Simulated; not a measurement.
The cell is Ga4As3N as one 8-atom ordering (P-4m2) on the zincblende lattice; cell and atoms were relaxed with r2SCAN. Space group P-4m2 (No. 115), tetragonal; conventional cell a = 3.819 Å, c = 10.630 Å, 19.38 Å³ an atom. N is surrounded by 4 Ga at 2.12 Å; Ga is surrounded by 2 N at 2.12 Å and 2 As at 2.41 Å; As is surrounded by 4 Ga at 2.40–2.41 Å; Ga is surrounded by 4 As at 2.40–2.41 Å; As is surrounded by 4 Ga at 2.41 Å.

```cif
data_structure
_symmetry_space_group_name_H-M 'P-4m2'
_symmetry_Int_Tables_number 115
_cell_length_a 3.8192
_cell_length_b 3.8192
_cell_length_c 10.6304
_cell_angle_alpha 90.000
_cell_angle_beta 90.000
_cell_angle_gamma 90.000
_cell_volume 155.06
loop_
_atom_site_label
_atom_site_type_symbol
_atom_site_symmetry_multiplicity
_atom_site_Wyckoff_symbol
_atom_site_fract_x
_atom_site_fract_y
_atom_site_fract_z
_atom_site_occupancy
N1 N 1 a 0.00000 0.00000 0.00000 1
Ga1 Ga 2 g 0.00000 0.50000 0.91275 1
As1 As 2 f 0.50000 0.50000 0.77522 1
Ga2 Ga 2 g 0.50000 0.00000 0.63831 1
As2 As 1 d 0.00000 0.00000 0.50000 1
```

3 runs of the program on this cell differ in the functional (and in the settings that go with it). Levels are in eV from each run's valence top; v1 is the last filled band, c1 the first empty one.

Run A, mean stress +0.6 GPa (compression positive):
```tsv
point	v5	v3	v1	c1	c2	c3
Γ	-1.44	-0.48	0.00	0.58	2.52	2.73
X	-1.51	-0.99	-0.80	0.95	2.76	3.90
M	-3.78	-3.07	-2.89	1.82	2.32	2.76
Z	-1.87	-0.98	-0.30	1.83	2.26	3.10
```

Run B, mean stress +3.4 GPa (compression positive):
```tsv
point	v5	v3	v1	c1	c2	c3
Γ	-1.32	-0.39	0.00	0.00	1.73	2.02
X	-1.41	-0.91	-0.73	0.22	1.90	2.96
M	-3.43	-2.82	-2.69	1.21	1.68	2.03
Z	-1.72	-0.90	-0.29	1.23	1.46	2.34
```

Run C, mean stress 0.0 GPa (compression positive):
```tsv
point	v5	v3	v1	c1	c2	c3
Γ	-1.37	-0.41	0.00	0.18	2.06	2.38
X	-1.46	-0.95	-0.77	0.52	2.31	3.37
M	-3.52	-2.92	-2.81	1.53	1.97	2.34
Z	-1.69	-0.93	-0.30	1.48	1.81	2.71
```

Task: Match the runs to PBE, r2SCAN, HSE06.

Result: A is HSE06, B is PBE, C is r2SCAN. In order of the gap: PBE none (overlap 0.01), r2SCAN 0.18, HSE06 0.58 eV. The stress vanishes for r2SCAN, which relaxed the cell.

All values are calculated for a non-magnetic cell, which may be hypothetical.

The runs are scalar-relativistic, without spin-orbit coupling.

The program warns that its thresholds are loose for a hybrid's stress.

Gaps or overlaps of about a tenth of an eV are at the limit of these meshes: between the points read a gap can be smaller or closed.

The meshes of the hybrids are coarse, so their gaps aren't converged to the digits shown.

Wall time of the runs with 8 atoms in the input: PBE band structure, 7.8 s; r2SCAN single point, 8.8 s; PBE relaxation, 18 s; r2SCAN relaxation, 20 s; HSE06 single point, 65 s. They ran on 4 threads of Intel Xeon 6975P-C (Granite Rapids). Launch command: `dft run input.yaml --threads 4 --pin off --max-ram 6451MiB --backend cpu --events-out ev --progress --plain --runs-dir out`. The times give a sense of scale, and aren't a controlled comparison. The hosts were shared, so the times are rough. The program was a development build.
